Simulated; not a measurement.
Method: DFT PBE, scalar-relativistic, plane waves, PAW. Settings: cutoff 420 eV, Γ-centred meshes spaced at most about 0.3 Å⁻¹, and about 0.25 Å⁻¹ or finer for metals (2π included), Gaussian smearing. Spin is collinear.

All energies are static (0 K, no zero-point motion).

Two relaxed structures of YMnC₄N₄:

1. (parallel moments up to 2.7 μB)

```yaml
crystal:
  lattice:
    - [6.23382, 0.00000, 0.00000]
    - [0.00000, 6.23382, 0.00000]
    - [0.00000, 0.00000, 6.23382]
  atoms:
    - { symbol: Y, position: [0.50000, 0.50000, 0.50000] }
    - { symbol: Mn, position: [0.00000, 0.00000, 0.00000] }
    - { symbol: C, position: [0.18274, 0.18274, 0.18274] }
    - { symbol: C, position: [0.18274, 0.81726, 0.81726] }
    - { symbol: C, position: [0.81726, 0.18274, 0.81726] }
    - { symbol: C, position: [0.81726, 0.81726, 0.18274] }
    - { symbol: N, position: [0.29241, 0.29241, 0.29241] }
    - { symbol: N, position: [0.29241, 0.70759, 0.70759] }
    - { symbol: N, position: [0.70759, 0.29241, 0.70759] }
    - { symbol: N, position: [0.70759, 0.70759, 0.29241] }
```

2. (parallel moments up to 3.4 μB, small opposite ones on other atoms)

```yaml
crystal:
  lattice:
    - [6.41504, 0.00000, 0.00000]
    - [0.00000, 6.41504, 0.00000]
    - [0.00000, 0.00000, 6.41504]
  atoms:
    - { symbol: Y, position: [0.00000, 0.00000, 0.00000] }
    - { symbol: Mn, position: [0.50000, 0.50000, 0.50000] }
    - { symbol: C, position: [0.21535, 0.21535, 0.21535] }
    - { symbol: C, position: [0.21535, 0.78465, 0.78465] }
    - { symbol: C, position: [0.78465, 0.21535, 0.78465] }
    - { symbol: C, position: [0.78465, 0.78465, 0.21535] }
    - { symbol: N, position: [0.32115, 0.32115, 0.32115] }
    - { symbol: N, position: [0.32115, 0.67885, 0.67885] }
    - { symbol: N, position: [0.67885, 0.32115, 0.67885] }
    - { symbol: N, position: [0.67885, 0.67885, 0.32115] }
```

**Question.** Which arrangement of the elements on these sites is preferred, and by what margin?

**Answer.** Cell 1 is lower, by 156 meV/atom. The two share one framework of sites and differ in which element sits where. Cell 1 has space group P-43m (No. 215), 24.2 Å³/atom and no gap on its mesh; cell 2 has space group P-43m (No. 215), 26.4 Å³/atom and no gap. The shortest distance is 1.18 Å (C–N) in cell 1 and 1.18 Å (C–N) in cell 2. The denser one is the lower, and pressure would at first widen the difference. In cell 1, Y has 4 N at 2.24 Å; Mn has 4 C at 1.97 Å; C has 1 N at 1.18 Å and 1 Mn at 1.97 Å; N has 1 C at 1.18 Å and 1 Y at 2.24 Å. In cell 2, Y is surrounded by 4 C at 2.39 Å; Mn has 4 N at 1.99 Å; around C lie 1 N at 1.18 Å and 1 Y at 2.39 Å; around N lie 1 C at 1.18 Å and 1 Mn at 1.99 Å. Both come from invented guesses. Shaken at random and relaxed again, cell 2 came back.

In such compounds of Mn a zero gap at this level may well be an artefact, since no Hubbard U is applied. Another magnetic order may lie lower. Cells without such a test can be saddle points.
